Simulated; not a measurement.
The calculation used DFT PBE, scalar-relativistic, plane waves, PAW. Settings: cutoff 420 eV, Γ-centred meshes spaced at most about 0.3 Å⁻¹, and about 0.25 Å⁻¹ or finer for metals (2π included), Gaussian smearing. No spin polarisation.

Each guess is relaxed in cell and atoms at zero pressure, on a coarse mesh first where it starts far from rest and then on a converged one. The steps can't lower the symmetry of the start, but it can rise. Energies are static (0 K, no zero-point motion).

Two unrelaxed guesses for Ge2Sb2S:

A.

```
CELL_PARAMETERS angstrom
2.70457 -3.69707 0.00000
2.70457 3.69707 0.00000
0.00000 0.00000 7.52218
ATOMIC_POSITIONS crystal
Ge 0.68311 0.68311 0.00000
Ge 0.31689 0.31689 0.00000
Sb 0.00000 0.50000 0.00000
Sb 0.50000 0.00000 0.00000
S 0.50000 0.50000 0.50000
```

B.

```
CELL_PARAMETERS angstrom
4.05178 0.00000 0.00000
-2.02589 3.50895 0.00000
0.00000 0.00000 9.35022
ATOMIC_POSITIONS crystal
Ge 0.33333 0.66667 0.46775
Ge 0.66667 0.33333 0.53225
Sb 0.00000 0.00000 0.71572
Sb 0.00000 0.00000 0.28428
S 0.00000 0.00000 0.50000
```

Question: Where do they end, and which end is lower?

Answer: A ends lower, by 22 meV/atom. A: Cmmm at 30.1 Å³/atom → Cmmm at 24.5 Å³/atom; B: P-3m1 at 26.6 Å³/atom → P-3m1 at 23.2 Å³/atom. Counting Ge or Sb atoms around S (for each partner element, those within 1.25 times its shortest distance or 1.15 times the sum of covalent radii, where it is the nearest in units of that sum or under 1.3), the end of A has S 4 and the end of B has S 6. The end of B holds Sb–Sb pairs (shortest 3.05 Å); in the end of A the shortest Sb–Sb distance is 3.21 Å, near bonding range too. End of A. Conventional cell: a = 6.418 Å, b = 11.765 Å, c = 3.242 Å. Ge has 2 S at 2.46 Å, 1 Ge at 2.73 Å and 2 Sb at 2.95 Å; Sb has 2 Ge at 2.95 Å and 4 Sb at 3.21–3.24 Å; around S lie 4 Ge at 2.46 Å. End of B. Conventional cell: a = 3.373 Å, c = 11.780 Å. Ge is surrounded by 3 S at 2.63 Å and 3 Sb at 3.25 Å; Sb is surrounded by 1 Sb at 3.05 Å, 3 Ge at 3.25 Å and 6 Sb at 3.37 Å; around S lie 6 Ge at 2.63 Å.

Ends held by symmetry can be saddle points. Neither end is the lowest form computed: that has space group P-3m1 (No. 164) and lies 18 meV/atom below the better end. Even the lowest of the cells shown lies +0.16 eV/atom against the elements. For metals, differences of a few meV/atom aren't resolved. These runs have no spin–orbit coupling, which can matter for Sb. Some types were kept out of the candidates beforehand, so the set may lack a known form.
